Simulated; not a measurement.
The calculation used DFT PBE, scalar-relativistic, plane waves, PAW. All cells share a 420 eV cutoff and Γ-centred k meshes spaced about 0.3 Å⁻¹ or finer (0.25 for metals, 2π included). Collinear spin in cells that started with moments and kept them past the coarse steps, no spin elsewhere.

These are static total energies at zero pressure. All come from trial cells, and lower structures may exist.

Question: These unrelaxed guesses for TiNb2Te4 are each relaxed within their symmetry. Order them by the energy at which they end, lowest first.
A.

Space group C2/m (No. 12). a = 15.010 Å, b = 3.850 Å, c = 6.800 Å, α = 90.00°, β = 115.90°, γ = 90.00°
```json
{"atom": "Ti", "site": "2a", "symmetry": "2/m", "x": "0.0000", "y": "0.0000", "z": "0.0000"}
{"atom": "Nb", "site": "4i", "symmetry": "m", "x": "0.2550", "y": "0.0000", "z": "0.2700"}
{"atom": "Te", "site": "4i", "symmetry": "m", "x": "0.3750", "y": "0.0000", "z": "0.7080"}
{"atom": "Te", "site": "4i", "symmetry": "m", "x": "0.3750", "y": "0.5000", "z": "0.2080"}
```

B.

Space group P3m1 (No. 156). a = 3.679 Å, b = 3.679 Å, c = 15.449 Å, α = 90.00°, β = 90.00°, γ = 120.00°
| atom | site | symmetry | x | y | z |
| --- | --- | --- | --- | --- | --- |
| Ti | 1b | 3m. | 0.3333 | 0.6667 | 0.0006 |
| Nb | 1a | 3m. | 0.0000 | 0.0000 | 0.2517 |
| Nb | 1b | 3m. | 0.3333 | 0.6667 | 0.7482 |
| Te | 1c | 3m. | 0.6667 | 0.3333 | 0.1412 |
| Te | 1c | 3m. | 0.6667 | 0.3333 | 0.8587 |
| Te | 1c | 3m. | 0.6667 | 0.3333 | 0.6419 |
| Te | 1c | 3m. | 0.6667 | 0.3333 | 0.3580 |

Answer: A (ends in C2/m, 0 meV/atom), B (ends in P3m1, 77 meV/atom).

No dispersion correction is applied, so the spacing and binding between layers, chains or molecules are poorly described (P3m1), and this can change margins and order among such cells. Spin–orbit coupling, which can matter for Te, is left out. The magnetic state reached may not be the lowest. Cells relaxed within their symmetry can be saddle points. Some types were kept out of the candidates beforehand, so the set may lack a known form.

Time and hardware: 4 of the runs behind this (PBE cell relaxation; inputs of 7 atoms) took 73 s to 13 min of wall time each, on 1 to 4 threads of Intel Xeon at 2.5 GHz (Skylake/Cascade Lake). Launch command of the longest: `dft run input.yaml --threads 1 --pin off --max-ram 2560MiB --backend cpu --events-out ev --progress --plain --runs-dir out`. The hosts were shared with other jobs. The program was a development build.
